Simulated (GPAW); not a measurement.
# GaF (P4/mmm) in GPAW: single point with PBE

Aim: the single point of GaF with PBE.

Program: GPAW 26.7.0. These are calculated values, not measurements. Logs are shortened: lines on timing, memory, paths and dates and some standing lists are left out, and cuts for length are marked. The log counts tension as positive stress, the text compression.

**1. The crystal as given**

It takes space group P4/mmm (No. 123, tetragonal). The conventional cell has a = 2.888 Å, b = 2.888 Å, c = 3.916 Å, α = 90.00°, β = 90.00°, γ = 90.00°. Ga (site symmetry 4/mmm) has 8 F at 2.83 Å and 4 Ga at 2.89 Å as nearest neighbours. F (site symmetry 4/mmm) has 8 Ga at 2.83 Å and 4 F at 2.89 Å as nearest neighbours.

The cell was built by a generator and needn't be a form met in nature.

**2. Single point, PBE**

The input, run.py:

```python
from ase.dft.bandgap import bandgap
from ase.io import read, write
from ase.units import GPa
from gpaw import GPAW, PW

atoms = read('GaF.xyz')

calc = GPAW(mode=PW(650),
            xc='PBE',
            kpts={'size': (7, 7, 6), 'gamma': True},
            occupations={'name': 'fermi-dirac', 'width': 0.05},
            nbands=13,
            maxiter=120,
            txt='gpaw.txt')
atoms.calc = calc
energy = atoms.get_potential_energy()
forces = atoms.get_forces()
stress = atoms.get_stress()
calc.write('gs.gpw')
write('result.traj', atoms)
print(f'Energy: {energy:.6f} eV')
print('Forces (eV/A):')
print(forces.round(4))
print('Stress (GPa):', (stress / GPa).round(3))
print('Fermi level:', round(calc.get_fermi_level(), 4), 'eV')
print(f'Gap: {bandgap(calc)[0]:.4f} eV, direct: {bandgap(calc, direct=True)[0]:.4f} eV')
```

The input, GaF.xyz:

```xyz
2
Lattice="2.8876551000 0.0000000000 0.0000000000 0.0000000000 2.8876551000 0.0000000000 0.0000000000 0.0000000000 3.9161309000" Properties=species:S:1:pos:R:3 pbc="T T T"
Ga     0.0000000000      0.0000000000      0.0000000000
F      1.4438275500      1.4438275500      1.9580654500
```

Potentials or basis: GPAW PAW data sets (gpaw-data 1.2.1), pw.

Started as:

```bash
$ OMP_NUM_THREADS=1 python run.py
```

gpaw.txt:

```text
__  _  _
 | _ |_)|_||  |
 |__||  | ||/\| - 26.7.0

Input parameters:
  mode=PW(ecut=650.0),
  kpts=MonkhorstPack(size=(7, 7, 6), gamma=True),
  maxiter=120,
  nbands=13,
  occupations=Occupations(name='fermi-dirac', width=0.05),
  xc=XC(name='PBE')

Diagonalizing LCAO Hamiltonian
Converting LCAO to pw mode
   .------.
  /|      |
 * |      |
 | | F    |
 | |      |
 | .------.
 |/      /
 Ga-----*

Atoms  # Å, Bohr magnetons
|   | symbol |        x |        y |        z |    initial magnetic moments |
|---|--------|----------|----------|----------|-----------------------------|
| 0 |     Ga | 0.000000 | 0.000000 | 0.000000 | ( 0.0000,  0.0000,  0.0000) |
| 1 |      F | 1.443828 | 1.443828 | 1.958065 | ( 0.0000,  0.0000,  0.0000) |

Unit cell  # Å
| periodic |        x |        y |        z |  lengths |    angles |
|----------|----------|----------|----------|----------|-----------|
|      yes | 2.887655 | 0.000000 | 0.000000 | 2.887655 | 90.000000 |
|      yes | 0.000000 | 2.887655 | 0.000000 | 2.887655 | 90.000000 |
|      yes | 0.000000 | 0.000000 | 3.916131 | 3.916131 | 90.000000 |

Number of symmetries: 16
Symmetry operations  # r_c * U_cc + t_c -> r_c
|    | kind |            matrix            |
|----|------|------------------------------|
|  0 |  E   |  1, 0, 0,  0, 1, 0,  0, 0, 1 |
|  1 |  σ   |  1, 0, 0,  0, 1, 0,  0, 0,-1 |
|  2 |  σ   |  1, 0, 0,  0,-1, 0,  0, 0, 1 |
|  3 |  C2  |  1, 0, 0,  0,-1, 0,  0, 0,-1 |
|  4 |  σ   |  0, 1, 0,  1, 0, 0,  0, 0, 1 |
|  5 |  C2  |  0, 1, 0,  1, 0, 0,  0, 0,-1 |
|  6 |  C4  |  0, 1, 0, -1, 0, 0,  0, 0, 1 |
|  7 |  S4  |  0, 1, 0, -1, 0, 0,  0, 0,-1 |
|  8 |  C4  |  0,-1, 0,  1, 0, 0,  0, 0, 1 |
|  9 |  S4  |  0,-1, 0,  1, 0, 0,  0, 0,-1 |
| 10 |  σ   |  0,-1, 0, -1, 0, 0,  0, 0, 1 |
| 11 |  C2  |  0,-1, 0, -1, 0, 0,  0, 0,-1 |
| 12 |  σ   | -1, 0, 0,  0, 1, 0,  0, 0, 1 |
| 13 |  C2  | -1, 0, 0,  0, 1, 0,  0, 0,-1 |
| 14 |  C2  | -1, 0, 0,  0,-1, 0,  0, 0, 1 |
| 15 |  i   | -1, 0, 0,  0,-1, 0,  0, 0,-1 |

BZ-sampling:
  Number of BZ points: 294
  Number of IBZ points: 40

  Monkhorst-Pack size: [7, 7, 6]
  Monkhorst-Pack shift: [0.0, 0.0, 0.08333333333333333]

K-points  # in reciprocal-cell coordinates
|     |                                coordinates |     weight |
|-----|--------------------------------------------|------------|
|   0 | (  0.00000000,   0.00000000,   0.00000000) | 0.00340136 |
|   1 | (  0.00000000,   0.00000000,   0.16666667) | 0.00680272 |
|   2 | (  0.00000000,   0.00000000,   0.33333333) | 0.00680272 |
|   3 | (  0.00000000,   0.00000000,   0.50000000) | 0.00340136 |
|   4 | (  0.14285714,   0.00000000,   0.00000000) | 0.01360544 |
|   5 | (  0.14285714,   0.00000000,   0.16666667) | 0.02721088 |
|   6 | (  0.14285714,   0.00000000,   0.33333333) | 0.02721088 |
|   7 | (  0.14285714,   0.00000000,   0.50000000) | 0.01360544 |
|   8 | (  0.14285714,   0.14285714,   0.00000000) | 0.01360544 |
|   9 | (  0.14285714,   0.14285714,   0.16666667) | 0.02721088 |
| ... |                                            |            |
|  39 | (  0.42857143,   0.42857143,   0.50000000) | 0.01360544 |

Plane wave coefficients: 1248
Cutoff: 650.0 eV

Spin-components: 1 (collinear spins)
Bands:           13
Projectors:      10
Spin-degeneracy: 2
Datatype:        complex128

Parallelization:
  kpt:    1
  domain: 1
  band:   1

Density:
  Valence electrons: 10.0
  Components: 1
  Grid points: [18 18 24]
  Charge: 0.0  # |e|

Potential:
  Grid points: [18 18 24]

species:
  Ga:
    name:    Gallium
    Z:       31.0
    valence: 3
    core:    28
    charge:  0.0  # [|e|]
    compensation charges:
      type: gauss
      rc: 0.37  # [Å]
      lmax: 2
    cutoffs:
      filter: 2.06  # [Å]
      core: 4.17  # [Å]
    projectors
    | kind |    occ | energy [eV] | rcut [Å] |
    |------|--------|-------------|----------|
    |   4s |  2.000 |      -8.945 |    1.164 |
    |   4p |  1.000 |      -2.580 |    1.164 |
    |    s |        |      18.266 |    1.164 |
    |    p |        |      24.631 |    1.164 |
    |    d |        |       0.000 |    1.164 |

    Using partial waves for Ga as LCAO basis

  F:
    name:    Fluorine
    Z:       9.0
    valence: 7
    core:    2
    charge:  0.0  # [|e|]
    compensation charges:
      type: gauss
      rc: 0.20  # [Å]
      lmax: 2
    cutoffs:
      filter: 1.14  # [Å]
      core: 0.74  # [Å]
    projectors
    | kind |    occ | energy [eV] | rcut [Å] |
    |------|--------|-------------|----------|
    |   2s |  2.000 |     -29.898 |    0.635 |
    |   2p |  5.000 |     -11.110 |    0.635 |
    |    s |        |      -2.687 |    0.635 |
    |    p |        |      16.102 |    0.635 |
    |    d |        |       0.000 |    0.635 |

    Using partial waves for F as LCAO basis

Reference energy: -55598.752314  # eV

eigensolver:
  PPCG
  Converge bands: occupied
  niter=2

density mixing:
  MSR1-Mixer
  Pratt-step length: 0.05
  Maximum mixing coefficient: 0.75
  Old densities: 10
  SVD Regularization: 0.005
  Good broyden scale: 1.0
  Trust region scale: 1.0
  Backstep threshold: 4.0
  History deletion threshold: 6.0
  Fourier metric: weight=20.0, sigma=0.015

occupation numbers:
  Fermi-Dirac:
    width: 0.0500  # eV

poisson solver:
  ecut: 5200.0  # eV

xc functional:
  name: PBE with 2 nearest neighbor stencil

convergence criteria:
- Maximum [total energy] change in last 3 cyles: 0.0005 eV / valence electron
- Maximum integral of absolute [dens]ity change: 0.0001 electrons / valence electron
- Maximum integral of absolute [eigenst]ate change: 4e-08 eV^2 / valence electron
maximum number of iterations: 120

SCF iterations
|iter     | |      energy | eigst |  dens |
|---------|-|-------------|-------|-------|
|iter:   1| |   -8.189285 | -0.70 |       |
|iter:   2| |   -7.895880 | -2.23 | -0.91 |
|iter:   3| |   -7.151469 | -0.81 | -0.96 |
|iter:   4| |   -7.126151 | -2.15 | -1.41 |
|iter:   5| |   -7.120073 | -3.16 | -1.67 |
|iter:   6| |   -7.119445 | -4.25 | -2.37 |
|iter:   7| |   -7.119497c| -4.68 | -2.72 |
|iter:   8| |   -7.119482c| -5.90 | -3.29 |
|iter:   9| |   -7.119482c| -7.81c| -4.07c|

Converged in 9 steps
Energy contributions relative to reference atoms: (reference = -55598.752314)

Energy contributions:
  Kinetic:           5.102260
  Coulomb:          -5.601067
  Zero:              0.201699
  External:          0.000000
  Xc:               -6.822363
  Entropy:          -0.000022
  Spinorbit:         0.000000
  ----------------------------
  Free energy:      -7.119493
  Extrapolated:     -7.119482

dipole moment: (-7.509781, -7.509781, -10.184486)  # |e|*Ang

Fermi level: 2.636
Eigenvalues  # (at kpt = [0.000, 0.000, 0.000])
| band index |      eig [eV] | occ [0-2] |
|------------|---------------|-----------|
|          0 |       -18.777 |     2.000 |
|          1 |        -4.010 |     2.000 |
|          2 |        -1.025 |     2.000 |
|          3 |         0.613 |     2.000 |
|          4 |         0.613 |     2.000 |
|          5 |         8.160 |     0.000 |
|          6 |        11.664 |     0.000 |
|          7 |        12.761 |     0.000 |
|          8 |        12.761 |     0.000 |
|          9 |        14.443 |     0.000 |
|         10 |        19.535 |     0.000 |
|         11 |        22.097 |     0.000 |
|         12 |        22.097 |     0.000 |

Gap: 0.766 eV
Transition (v -> c):
  (s=0, k=37, n=4, [0.43, 0.43, 0.17]) -> (s=0, k=24, n=5, [0.43, 0.00, 0.00])
Direct/indirect transitions are different
Direct gap: 1.996 eV
Transition at: (s=0, k=24, n=4, [0.43, 0.00, 0.00])

Forces  # eV/Ang
|       x |       y |       z |
|---------|---------|---------|
| 0.00000 | 0.00000 | 0.00000 |  # Ga   0
| 0.00000 | 0.00000 | 0.00000 |  # F    1

Stress tensor  # eV/Ang^3
|         x |         y |        z |
|-----------|-----------|----------|
| -0.003889 |  0.000000 | 0.000000 |
|  0.000000 | -0.003889 | 0.000000 |
|  0.000000 |  0.000000 | 0.093761 |

# Writing to gs.gpw (mode='')
```

stdout:

```text
Energy: -7.119482 eV
Forces (eV/A):
[[0. 0. 0.]
 [0. 0. 0.]]
Stress (GPa): [-0.623 -0.623 15.022  0.     0.     0.   ]
Fermi level: 2.6358 eV
Gap: 0.7658 eV, direct: 1.9958 eV
```

It took 13 s on 1 thread of Arm Neoverse V1, shared host; peak memory 0.15 GiB.

Results:

```
Free energy            : -7.1195 eV
Pressure               : -4.6 GPa
Band gap on the k mesh : 0.77 eV, indirect (least direct gap 2.00 eV)
```

Caveat: the cutoff is short for stress and forces, so pressures can be off by a GPa or more; an odd mesh through Γ misses points on the zone boundary, where band edges often lie.
